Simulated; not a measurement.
# Two states of TiBO3

```
O Ti B
1.0
     2.45637    3.92158    0.00219
    -2.40121    3.88974    0.01307
    -0.02999   -2.59437    4.99932
O Ti B
6 2 2
Cartesian
  1.6844 2.7622 3.8332
  -0.9261 3.8715 3.7824
  -0.7167 1.1047 3.8249
  -1.7318 2.4755 1.3043
  0.9885 1.2994 1.2612
  0.7959 4.0304 1.2434
  -0.0240 0.0728 0.0043
  0.0452 2.7964 2.5635
  -0.0794 -0.0467 3.7214
  0.0871 5.1766 1.2698
```

Level: PBE, with U_eff = 2.13 eV on Ti d (all-electron-ortho-atomic projectors); 420 eV; 5×5×4 (shifted by 0, 0.5, 0.5 steps) mesh; fermi-dirac occupations (width 0.1 eV); the program, fixed geometry. The cell carries a charge of -1 e on a uniform background.

State A: Ti7 up, Ti8 down (collinear spin). State B: Ti7 up, Ti8 up (collinear spin).

Task: Which state is lower, and how do they differ?

Result: State B is lower by 8.3 meV an atom at zero smearing; in free energy at this smearing B lies -6.5 meV an atom from A. So small a gap isn't resolved on this mesh where a state is a metal.

```csv
state,free energy (meV/atom),largest moment in a small sphere (μB),net moment (μB/cell),gap on mesh (eV),pressure (GPa),largest force (eV/Å)
A,6.5,0.97,0.20,metal,n/a,3.96
B,0.0,0.99,3.00,0.03 (under the smearing),n/a,3.96
```

Origin: a strained cell with displaced atoms, so it need not be a known compound. Caveats: the k mesh is coarse if the cell is a metal; atoms or cell far from equilibrium; charged cell with a uniform background; the Fermi level lies in a narrow band between gaps, which spin or distortion may split.

Of two timed runs behind this (inputs of 10 atoms), the shorter took 1.9 min of wall time and the longer 2.9 min, on 2 threads (processor not recorded). The program was a development build.
